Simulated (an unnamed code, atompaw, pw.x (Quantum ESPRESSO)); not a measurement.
# Equation-of-state test of one PAW (atompaw) potential (P)

* Element: phosphorus
* Generator: atompaw 4.2.0.5
* Type: PAW
* Functional: PBE
* Relativity: scalar-relativistic
* Frozen core: [Ne]
* Valence charge: 5
* Reference configuration: 3s2 3p3
* Partial waves: 3s (bound): rc 2.05 bohr; 3s channel at 1.25 Ry: rc 2.05 bohr; 3p (bound): rc 2.05 bohr; 3p channel at 3.2 Ry: rc 2.05 bohr; 3d channel at 0.05 Ry: rc 1.85 bohr; 3d channel at 2.05 Ry: rc 1.85 bohr
* Local potential: vpsmatchnc scheme with l = 3 at 0.5 Ry, radius 1.40 bohr
* Core correction: smooth core density matched at 1.30 bohr
* Augmentation charge: sinc compensation charge, radius 1.80 bohr; PAW radius 2.05 bohr; waves and projectors: custom rrkj gramschmidtortho

Atomic tests: cutoffs needed: 12 Ry and 18 Ry (the cutoffs (Ry, on a coarse ladder) from which the occupation-weighted sum of valence levels, in a spherical-Bessel basis at the reference potential, stays within 10 and 1 mRy of its value at 400 Ry); ghost test: no extra level below or beside the all-electron valence levels (s, p, d, f tested) (spherical-Bessel basis up to 400 Ry, 20 bohr box); lowest eigenvalue of the overlap operator: 0.20 (s channel).

Crystal test: sc P in pw.x 7.5, no spin, 13³ k-points, Fermi–Dirac smearing 0.01 Ry, cutoffs 40/400 Ry. The reference is all-electron LAPW (unnamed code) with the same functional, mesh and smearing; V0 and B0 come from Birch–Murnaghan fits to the pressures at five volumes. Errors are pseudo minus all-electron; Δ is the rms difference of the E(V) curves that follow from these fits, minima aligned, over ±6 % about the mean V0. Mesh and smearing are coarse, so the numbers serve the comparison and aren't converged zero-temperature values; the lattice is a test structure that the element need not adopt.

All-electron: a0 = 2.447 Å (V0 = 14.66 Å³/atom), B0 = 113.3 GPa.

**Question.** How far does the potential miss the all-electron equation of state?

**Answer.** mean pressure error (GPa): -0.28; a0 (Å): 2.445; a0 error (%): -0.08; B0 error (%): +0.6; Δ (meV/atom): 0.9. The logarithmic derivative shows an extra or strongly shifted pseudo pole above the reference energy (s near 0.94 Ry).

```json
{"V (Å³/atom)": "13.890", "P all-electron (GPa)": "7.01", "P pseudo (GPa)": "6.70"}
{"V (Å³/atom)": "14.255", "P all-electron (GPa)": "3.42", "P pseudo (GPa)": "3.11"}
{"V (Å³/atom)": "14.621", "P all-electron (GPa)": "0.27", "P pseudo (GPa)": "-0.01"}
{"V (Å³/atom)": "14.987", "P all-electron (GPa)": "-2.41", "P pseudo (GPa)": "-2.67"}
{"V (Å³/atom)": "15.352", "P all-electron (GPa)": "-4.62", "P pseudo (GPa)": "-4.86"}
```

**Question.** At the middle volume, how do free energy and pressure move when the wave cutoff is lowered (ecutrho held at 400 Ry)?

**Answer.**

```json
{"cutoff (Ry)": "18", "shift of F (meV/atom)": "+66.1", "shift of P (GPa)": "-1.65"}
{"cutoff (Ry)": "24", "shift of F (meV/atom)": "+6.8", "shift of P (GPa)": "+0.01"}
{"cutoff (Ry)": "32", "shift of F (meV/atom)": "+2.4", "shift of P (GPa)": "+0.04"}
```

The run at the middle volume (84 k-points, 18 iterations) took about 12 s on one core of a shared host (Intel(R) Xeon(R) Platinum 8488C, 192 threads, 744 GiB, load 53).
